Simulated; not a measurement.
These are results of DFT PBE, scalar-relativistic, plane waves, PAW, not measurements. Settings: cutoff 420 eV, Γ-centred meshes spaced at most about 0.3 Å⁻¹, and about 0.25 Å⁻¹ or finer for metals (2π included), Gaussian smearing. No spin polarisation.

Each guess is relaxed in cell and atoms at zero pressure, on a coarse mesh first where it starts far from rest and then on a converged one. The steps can't lower the symmetry of the start, but it can rise. Energies are static (0 K, no zero-point motion).

Two unrelaxed guesses for Ga₂AsP:

A.

```cif
data_structure
_symmetry_space_group_name_H-M 'P3m1'
_symmetry_Int_Tables_number 156
_cell_length_a 4.1952
_cell_length_b 4.1952
_cell_length_c 6.0849
_cell_angle_alpha 90.000
_cell_angle_beta 90.000
_cell_angle_gamma 120.000
_cell_volume 92.74
loop_
_atom_site_label
_atom_site_type_symbol
_atom_site_symmetry_multiplicity
_atom_site_Wyckoff_symbol
_atom_site_fract_x
_atom_site_fract_y
_atom_site_fract_z
_atom_site_occupancy
Ga1 Ga 1 c 0.66667 0.33333 0.31461 1
Ga2 Ga 1 c 0.66667 0.33333 0.02937 1
P1 P 1 a 0.00000 0.00000 0.88888 1
As1 As 1 c 0.66667 0.33333 0.69613 1
```

B.

```cif
data_structure
_symmetry_space_group_name_H-M 'P3m1'
_symmetry_Int_Tables_number 156
_cell_length_a 3.8421
_cell_length_b 3.8421
_cell_length_c 6.3362
_cell_angle_alpha 90.000
_cell_angle_beta 90.000
_cell_angle_gamma 120.000
_cell_volume 81.00
loop_
_atom_site_label
_atom_site_type_symbol
_atom_site_symmetry_multiplicity
_atom_site_Wyckoff_symbol
_atom_site_fract_x
_atom_site_fract_y
_atom_site_fract_z
_atom_site_occupancy
Ga1 Ga 1 c 0.66667 0.33333 0.99998 1
Ga2 Ga 1 a 0.00000 0.00000 0.49998 1
P1 P 1 a 0.00000 0.00000 0.87402 1
As1 As 1 c 0.66667 0.33333 0.37402 1
```

Question: Where do they end, and which end is lower?

Answer: B ends lower, by 0.58 eV/atom. A: P3m1 at 23.2 Å³/atom → P3m1 at 21.7 Å³/atom; B: P3m1 at 20.3 Å³/atom → P3m1 at 22.2 Å³/atom. Counting As or P atoms around Ga (for each partner element, those within 1.25 times its shortest distance or 1.15 times the sum of covalent radii, where it is the nearest in units of that sum or under 1.3; the shortest distance is added where it is long for a bond; a slash parts the counts of unlike sites), the end of A has Ga 1/3 from 2.8 Å and the end of B has Ga 4. End of A. Conventional cell: a = 3.343 Å, c = 8.958 Å. Ga on its first site is surrounded by 1 Ga at 2.70 Å, 1 As at 2.77 Å and 6 Ga at 3.34 Å; around P lie 3 As at 2.41 Å and 3 Ga at 2.82 Å; As is surrounded by 3 P at 2.41 Å, 1 Ga at 2.77 Å, 6 As at 3.34 Å and 1 Ga at 3.49 Å; 1 more site not described. End of B. Conventional cell: a = 3.963 Å, c = 6.534 Å. Around Ga on its first site lie 3 P at 2.41 Å and 1 As at 2.49 Å; around P lie 4 Ga at 2.40–2.41 Å; As is surrounded by 4 Ga at 2.45–2.49 Å; 1 more site not described.

Cells without such a test can be saddle points. Shaken at random and relaxed again, the end of B came back. Neither end is the lowest form computed: that has P and As ordered on zinc blende sites, space group P-4m2 (No. 115) and lies 12 meV/atom below the better end. Some structure types and database cells were kept out of the candidates from the start, so a known form may be missing.
